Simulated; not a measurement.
**What a trial cell of TlCu3N3 relaxes into**

Theory: DFT PBE, scalar-relativistic, plane waves, PAW. Cutoff 420 eV, Γ-centred k mesh, Gaussian smearing, collinear spin, first started from parallel moments.

The start puts TlCu3N3 on the sites of a reported Ca3PCl3 cell (Pm-3m, No. 221), with Tl in place of P, Cu in place of Ca, N in place of Cl, at a guessed volume.

```xyz
7
Lattice="4.5388 0.0000 0.0000 0.0000 4.5388 0.0000 0.0000 0.0000 4.5388" Properties=species:S:1:pos:R:3 pbc="T T T"
Tl    0.0000    0.0000    0.0000
Cu    2.2694    0.0000    0.0000
Cu    0.0000    2.2694    0.0000
Cu    0.0000    0.0000    2.2694
N     0.0000    2.2694    2.2694
N     2.2694    0.0000    2.2694
N     2.2694    2.2694    0.0000
```

Cell and atoms relax at zero pressure; the relaxation can't lower the symmetry of the start. After a coarse first stage the cell is made exact in the group found at 0.06 Å.

Energies over the elements count from the elements' standard structures at the same level (N₂ as a molecule), with no empirical corrections.

(1) Which crystal results?

(2) What are its volume, energy, gap and moment?

## Answers

(1) It keeps Pm-3m (No. 221). Conventional cell: a = 4.753 Å. Tl has 6 Cu at 2.38 Å; Cu is coordinated by 2 Tl at 2.38 Å and 4 N at 2.38 Å; around N lie 4 Cu at 2.38 Å.

```cif
data_structure
_symmetry_space_group_name_H-M 'Pm-3m'
_symmetry_Int_Tables_number 221
_cell_length_a 4.7535
_cell_length_b 4.7535
_cell_length_c 4.7535
_cell_angle_alpha 90.000
_cell_angle_beta 90.000
_cell_angle_gamma 90.000
_cell_volume 107.41
loop_
_atom_site_label
_atom_site_type_symbol
_atom_site_symmetry_multiplicity
_atom_site_Wyckoff_symbol
_atom_site_fract_x
_atom_site_fract_y
_atom_site_fract_z
_atom_site_occupancy
Tl1 Tl 1 a 0.00000 0.00000 0.00000 1
Cu1 Cu 3 d 0.50000 0.00000 0.00000 1
N1 N 3 c 0.00000 0.50000 0.50000 1
```

(2) The volume per atom is 15.34 Å³ and the density is 6.76 g/cm³. The energy over the elements is 2.07 eV/atom. The gap on the 8×8×8 mesh is 0 eV (a metal) and the net moment per atom is 0.56 μB. The largest site moment is 1.06 μB.

The final run used a 8×8×8 mesh on its 7-atom cell and 0.10 eV smearing. For metals, differences of a few meV/atom aren't resolved. Spin–orbit coupling is left out. Symmetry constrained the relaxation, so the result can be a saddle point.

Cost: 3 runs of about 3.1 core-minutes in all, on Arm Neoverse V2 (shared hosts).